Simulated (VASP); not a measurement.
A run of VASP 6.6.1:

Contents of INCAR:

```
SYSTEM = B9H2N9
  ALGO = Fast
  EDIFF = 1E-7
  ENCUT = 520
  GGA = PS
  ISIF = 2
  ISMEAR = -1
  LASPH = .True.
  LCHARG = .False.
  LREAL = Auto
  LWAVE = .False.
  NBANDS = 53
  NELM = 80
  PREC = Accurate
  SIGMA = 0.02
```

KPOINTS

```
k-points
0
Gamma
  2 2 1
  0 0 0
```

POSCAR

```
B9H2N9
1.0
    7.5300000000      0.0000000000      0.0000000000
   -3.7650000000      6.5211710000      0.0000000000
    0.0000000000      0.0000000000     12.0000000000
B N H
9 9 2
Direct
    0.0068069598      0.0036803206      0.0670416667
   -0.0129424261      0.3152041251      0.0706416667
   -0.0082652201      0.6590074083      0.0807416667
    0.3120119864     -0.0012881122      0.0731916667
    0.3446834378      0.3413190668      0.0626333333
    0.3242496837      0.6544223422      0.0665583333
    0.6475573334     -0.0127737794      0.0636250000
    0.6659002991      0.3211233075      0.0749166667
    0.6869347762      0.6708151036      0.0628250000
    0.2163521387      0.1217879427      0.0719000000
    0.2143255363      0.4383721881      0.0729250000
    0.2199737594      0.7739714232      0.0831250000
    0.5285875359      0.0989546203      0.0597416667
    0.5674901701      0.4476496629      0.0764166667
    0.5525641854      0.7622864053      0.0614416667
    0.8762886343      0.1020062194      0.0636833333
    0.8901095455      0.4382801800      0.0617333333
    0.9056369620      0.7924957036      0.0781833333
    0.1759287442      0.1191350449      0.3609083333
    0.2120287146      0.1695554372      0.2947750000
```

Potentials or basis: VASP PAW PBE potentials, release 64 (B, N, H).

The run is started by

```bash
$ cat potpaw_PBE.64/B/POTCAR potpaw_PBE.64/N/POTCAR potpaw_PBE.64/H/POTCAR > POTCAR
$ mpirun -np 1 vasp_std > vasp.out
```

Hardware: 1 thread of Intel(R) Xeon(R) 6975P-C (Granite Rapids), with other jobs on the host.

**Question.** How long does it take, and how much memory?

**Answer.** Run time: 5.3 min on 1 thread of Intel(R) Xeon(R) 6975P-C (Granite Rapids), with other jobs on the host, peak memory 0.59 GiB. Counts: scf iterations 25, k points 4.
